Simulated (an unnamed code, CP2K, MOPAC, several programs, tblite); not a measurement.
Energy against volume for MgZnTe₂ as one 4-atom ordering (R-3m) on the rocksalt lattice, at fixed shape and fractional coordinates, computed by several methods (PBE and r2SCAN, where shown, with plane waves in the unnamed code); the cell shown is that of r2SCAN. With free coordinates or axes held, a curve is too stiff, and on another method's shape its minimum isn't the method's own volume. Space group R-3m (No. 166), trigonal; a = 4.131 Å, c = 20.336 Å in the conventional setting, 25.04 Å³ an atom. Mg has 6 Te at 2.97 Å; Zn has 6 Te at 2.89 Å; Te has 3 Zn at 2.89 Å and 3 Mg at 2.97 Å. Simulation only: spin-unpolarised, and no claim that this is the phase found in nature. Energies count from each curve's lowest point; fits are third-order Birch-Murnaghan.

```
Mg Zn Te
1.0
     2.06550    1.19252    6.77858
    -2.06550    1.19252    6.77858
     0.00000   -2.38503    6.77858
Mg Zn Te
1 1 2
Direct
  0.00000 0.00000 0.00000
  0.50000 0.50000 0.50000
  0.24654 0.24654 0.24654
  0.75346 0.75346 0.75346
```

PM7 (MOPAC), on the shape of the cell shown, as a cluster of 108 atoms at the zone centre:
```
V (Å³/atom)  E (meV/atom)
     22.040          0.00
     23.542        243.57
     25.045        532.64
     26.548        841.99
     28.050       1162.99
```
The lowest point is an end point, so the minimum isn't bracketed.

PBE/SZV (CP2K), on the shape of the cell shown:
```tsv
V (Å³/atom)	E (meV/atom)
22.040	288.02
23.542	150.42
25.045	65.10
26.548	18.32
28.050	0.00
```
The lowest point is an end point, so the minimum isn't bracketed.

GFN2-xTB (tblite), on the shape of the cell shown, as a cluster of 108 atoms at the zone centre:

| V (Å³/atom) | E (meV/atom) |
| --- | --- |
| 22.040 | 292.70 |
| 23.542 | 163.31 |
| 25.045 | 76.56 |
| 26.548 | 24.45 |
| 28.050 | 0.00 |

The lowest point is an end point, so the minimum isn't bracketed.

Q: GFN1-xTB (tblite), on the shape of the cell shown, as a cluster of 108 atoms at the zone centre, gives
```
V (Å³/atom)  E (meV/atom)
     22.040         13.62
     23.542          0.00
     25.045         24.24
     26.548         75.56
     28.050        145.73
```
What equilibrium volume and bulk modulus follow?

A: V₀ = 23.25 Å³ an atom and B₀ = 66 GPa.

PBE, on the shape of its own relaxed cell:
```
V (Å³/atom)  E (meV/atom)
     23.975         15.73
     24.740          3.70
     25.505          0.00
     26.270          3.36
     27.035         12.68
```
V₀ = 25.50 Å³ an atom and B₀ = 49 GPa.

Wall time of the runs: PBE single point in the unnamed code (5 runs, 4 atoms), 2.3 to 3 s each on 2 threads. They ran on Arm Neoverse V2. Each time covers all that its run computed. The hosts were shared, so the times are rough. The unnamed code was a development build.
